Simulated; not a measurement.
The system is MgSe.

```
CELL_PARAMETERS angstrom
4.49026 0.00000 0.00000
-2.24513 3.88868 0.00000
0.00000 0.00000 2.75881
ATOMIC_POSITIONS crystal
Mg 0.00000 0.00000 0.00000
Se 0.66667 0.33333 0.50000
```

The cell was built by a generator and needn't be a form met in nature.

Below is the output of the program for this cell. Logs are shortened: lines on timing, memory, paths and dates and some standing lists are left out, and cuts for length are marked.

```text
Warning: RAYON_NUM_THREADS=2 ignored (pool sized by the plan → 2); use --threads N
Engine: dft, aarch64-unknown-linux-gnu
Pseudopotentials: kind: paw
Pseudopotential: Mg, paw, valence charge 10, recommended cutoff 420 eV (normal), Mg.paw
Pseudopotential: Se, paw, valence charge 16, recommended cutoff 420 eV (normal), Se.paw
Functional definition: SPW92
  exchange = slater_x
  correlation = pw_c
Crystal: 2 atoms, lattice volume = 48.172 Å³
Basis set: ecut = 420 eV, 939 PW (Γ)
Bands: 17, of which v1, the nominal top of the filled ones, is band 13 counted from 1 (12 counted from 0)
Symmetry: 12 space group operations
Space group: P-6m2 (ITA 187), of the structure as read, at distance tolerance 3.6e-5 Å
k-points: 20 of 175 (time reversal used)
Non-local potential: Mg, projectors of the file, l = 0: 3, l = 1: 2, l = 2: 1
Non-local potential: Se, projectors of the file, l = 0: 2, l = 1: 2, l = 2: 3, l = 3: 1
PAW form: soft (Blöchl's): semilocal exchange-correlation on the pseudo side does not see the compensation charge
PAW frozen core: Mg, regenerated for the run's functional, and the local potential with it (the file was generated under x = pbe(κ = 0.804, μ = 0.2195149727645171), c = pbe(β = 0.06672455060314922))
PAW frozen core: Se, regenerated for the run's functional, and the local potential with it (the file was generated under x = pbe(κ = 0.804, μ = 0.2195149727645171), c = pbe(β = 0.06672455060314922))
PAW one-centre angular grid: Mg, 110 points (default); XC on 64 Gauss nodes
PAW one-centre angular grid: Se, 590 points (default); XC on 64 Gauss nodes
Initial density: superposition of atomic densities (neutral atoms: chi_scale 0, normalization atom), corrected by the library's trained network
Initial wavefunctions: pseudopotential atomic-orbital guess
[... 185 lines left out ...]
       -7.651777      -0.000000       0.000000
       -0.000000      -7.651777       0.000000
        0.000000       0.000000      17.659995
  P = ⅓ Tr σ = 0.7855 GPa (7.855 kbar)
--- Band table (eV; the first three rows and the last of 20) ---
  k-point 0: bands = ["-69.0810", "-41.1035", "-41.0712", "-41.0712", "-41.0375", "-41.0375", "-36.5024", "-36.5024", "-36.4782", "-7.6274", "3.3825", "3.3825", "4.9099", "9.7643", "9.7643", "9.9878", "12.4539"]
  k-point 1: bands = ["-69.0796", "-41.0972", "-41.0729", "-41.0729", "-41.0373", "-41.0373", "-36.5009", "-36.5009", "-36.4932", "-7.2932", "3.7006", "3.7006", "5.2459", "7.3996", "10.1247", "10.1247", "12.8453"]
  k-point 2: bands = ["-69.0764", "-41.0832", "-41.0768", "-41.0768", "-41.0370", "-41.0370", "-36.5266", "-36.4976", "-36.4976", "-6.3582", "3.5839", "4.5709", "4.5709", "6.5196", "11.1934", "11.1934", "13.2746"]
  k-point 19: bands = ["-69.0739", "-41.0799", "-41.0799", "-41.0718", "-41.0367", "-41.0366", "-36.5533", "-36.4951", "-36.4950", "-5.0037", "1.4441", "3.6088", "4.6832", "8.6490", "10.0600", "10.8391", "13.7758"]
--- Elastic constants: 3 strain directions × 2 members + reference (group order 12) ---
  dense FFT box of the reference and of every strained cell: 32×32×20
  strains applied: 11, 33, 23; error gains: componentwise 1.00 (the most a stress slope's error grows in a printed constant), spectral 1.41 (1 for all six strains in a standard setting)
  C = ∂σ_k/∂η_j (tension-positive GPa; Voigt order 11 22 33 23 13 12):
        -5.939    -21.789     91.286      0.000      0.000      0.000
       -21.789     -5.939     91.286      0.000      0.000     -0.000
       116.624    116.624     46.453      0.000      0.000     -0.000
         0.000      0.000      0.000    -14.497     -0.000      0.000
         0.000      0.000      0.000     -0.000    -14.497      0.000
        -0.000     -0.000      0.000      0.000      0.000      7.925
  reference stress σ⁰ (GPa):      7.652      7.652    -17.660     -0.000     -0.000      0.000
  C* (energy form; C + prestress term) asymmetry max|C*_kj − C*_jk| = 2.601e-2 GPa — a small one proves nothing (zero by symmetry where the batch's group is 432, −43m or m−3m); a large one is finite-difference/SCF noise where every solve meets its electron count
  moduli (Voigt/Reuss/Hill, GPa): K = 45.20/65.31/55.26   G = -14.32/48.74/17.21   E = 46.78   ν = 0.359
  mechanically stable: NO (min eigenvalue of sym C = -142.26 GPa)
  the stresses are not corrected for the forces that the relaxations left standing (`elastic.f_tol`)
  strain η (Voigt 11):  stress-route row diagonal C_11 = -5.94 GPa, energy-path curvature d²(F+E_count+ΔE)/dδ²/Ω₀ = -5.96 GPa
         δ    σ_11 (GPa)             F (eV)   n_scf  n_hpsi   n_pw
    -2.000e-3       7.6572       -7285.5452584       2    5571    953   relax 3 steps, max|allowed force component| 1.38e-7 eV/Å
     2.000e-3       7.6335       -7285.5360582       2    5578    957   relax 3 steps, max|allowed force component| 2.82e-8 eV/Å
  strain η (Voigt 33):  stress-route row diagonal C_33 = 46.45 GPa, energy-path curvature d²(F+E_count+ΔE)/dδ²/Ω₀ = 46.29 GPa
         δ    σ_33 (GPa)             F (eV)   n_scf  n_hpsi   n_pw
    -2.000e-3     -17.7225       -7285.5300157      10    6794    953   relax 0 steps, max|allowed force component| 5.09e-17 eV/Å
     2.000e-3     -17.5367       -7285.5512395       8    6394    956   relax 0 steps, max|allowed force component| 3.47e-17 eV/Å
  strain η (Voigt 23):  stress-route row diagonal C_44 = -14.50 GPa, energy-path curvature d²(F+E_count+ΔE)/dδ²/Ω₀ = -12.15 GPa
         δ    σ_23 (GPa)             F (eV)   n_scf  n_hpsi   n_pw
    -2.000e-3       0.0290       -7285.5406624       2    8380    954   relax 1 steps, max|allowed force component| 1.21e-5 eV/Å
     2.000e-3      -0.0290       -7285.5406624       2    8414    954   relax 1 steps, max|allowed force component| 1.21e-5 eV/Å
```

Task: Write the input and the command behind it.

Result: Elastic constants with LDA, no spin polarisation. The files as run (others can give the same):

input.yaml
```yaml
crystal:
  lattice:
    - [4.49025951, 0.0, 0.0]
    - [-2.24512975, 3.8886788, 0.0]
    - [0.0, 0.0, 2.7588116]
  atoms:
    - { symbol: Mg, position: [0.0, 0.0, 0.0] }
    - { symbol: Se, position: [0.66666667, 0.33333333, 0.5] }
hamiltonian:
  xc: lda
  pseudopotentials: { kind: paw }
kpoints:
  mp_grid: { grid: [5, 5, 7] }
scf:
  occupations: { method: fermi_dirac, width: 0.05 }
output:
  forces: true
  stress: true
elastic:
  mode: relaxed_ion
  stencil: two_point
```

Potentials or basis: built-in PAW.
Command:
```console
$ dft run input.yaml --threads 2 --pin off --max-ram 5632MiB --backend cpu --events-out ev --progress --plain --runs-dir out
```

Caveat: the elastic tensor has a negative eigenvalue, so either the cell is unstable as it stands or the mesh is too thin; the PAW data sets come from PBE, with cores solved anew for the run's functional, which leaves a small shift of forces and pressure.

The LDA elastic-constant run behind this (2 atoms in its input) needed 17 s of wall time on 2 threads of Arm Neoverse V2, with a peak memory of 0.36 GiB. The host was shared, so the time is rough. The program was a development build.
